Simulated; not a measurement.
Theory: DFT PBE, scalar-relativistic, plane waves, PAW. All cells share a 420 eV cutoff and Γ-centred k meshes spaced at most about 0.3 Å⁻¹ (about 0.25 or finer for metals, 2π included). Collinear spin in cells that started with moments and kept them past the coarse steps, no spin elsewhere.

All energies are static (0 K, no zero-point motion). All come from trial cells, and lower structures may exist.

Task: Order these relaxed structures of V2MoSe6 by energy, lowest first, with the energy over the lowest of them.
A.

Space group P-3m1 (No. 164). a = 3.329 Å, b = 3.329 Å, c = 21.275 Å, α = 90.00°, β = 90.00°, γ = 120.00°
| atom | site | symmetry | x | y | z |
| --- | --- | --- | --- | --- | --- |
| V | 2c | 3m. | 0.0000 | 0.0000 | 0.3349 |
| Mo | 1a | -3m. | 0.0000 | 0.0000 | 0.0000 |
| Se | 2d | 3m. | 0.3333 | 0.6667 | 0.0798 |
| Se | 2d | 3m. | 0.3333 | 0.6667 | 0.4092 |
| Se | 2d | 3m. | 0.3333 | 0.6667 | 0.7395 |

B.

Space group P-6m2 (No. 187). a = 3.333 Å, b = 3.333 Å, c = 25.978 Å, α = 90.00°, β = 90.00°, γ = 120.00°
```csv
atom,site,symmetry,x,y,z
V,2h,3m.,0.3333,0.6667,0.7172
Mo,1e,-6m2,0.6667,0.3333,0.0000
Se,2h,3m.,0.3333,0.6667,0.0641
Se,2i,3m.,0.6667,0.3333,0.7788
Se,2i,3m.,0.6667,0.3333,0.3444
```

Result: B (0 meV/atom), A (89 meV/atom). Forms: B P-6m2, moments up to 0.9 μB; A P-3m1, moments up to 0.6 μB. Counting Se atoms around Mo and V (those within 1.25 times the shortest such distance or 1.15 times the sum of covalent radii, 1.27 where that leaves under three): B has V 6, Mo 6; A has V 6, Mo 6.

No dispersion correction is applied, so the spacing and binding between layers, chains or molecules are poorly described (P-6m2, P-3m1), and this can change margins and order among such cells. No Hubbard U is applied to the 3d shell of V. Another magnetic order may lie lower. Cells relaxed within their symmetry can be saddle points. Some candidate types were left out of the draw beforehand, so a known form may be missing.

Timing: of two of the runs behind this (PBE cell relaxation; inputs of 9 atoms), the shorter took 15 min of wall time and the longer 45 min, on one thread of AMD EPYC 7571 or Arm Neoverse V2. Launch command: `dft run input.yaml --threads 1 --pin off --max-ram 2560MiB --backend cpu --events-out ev --progress --plain --runs-dir out`. The hosts were shared, so the times are rough. The program was a development build.
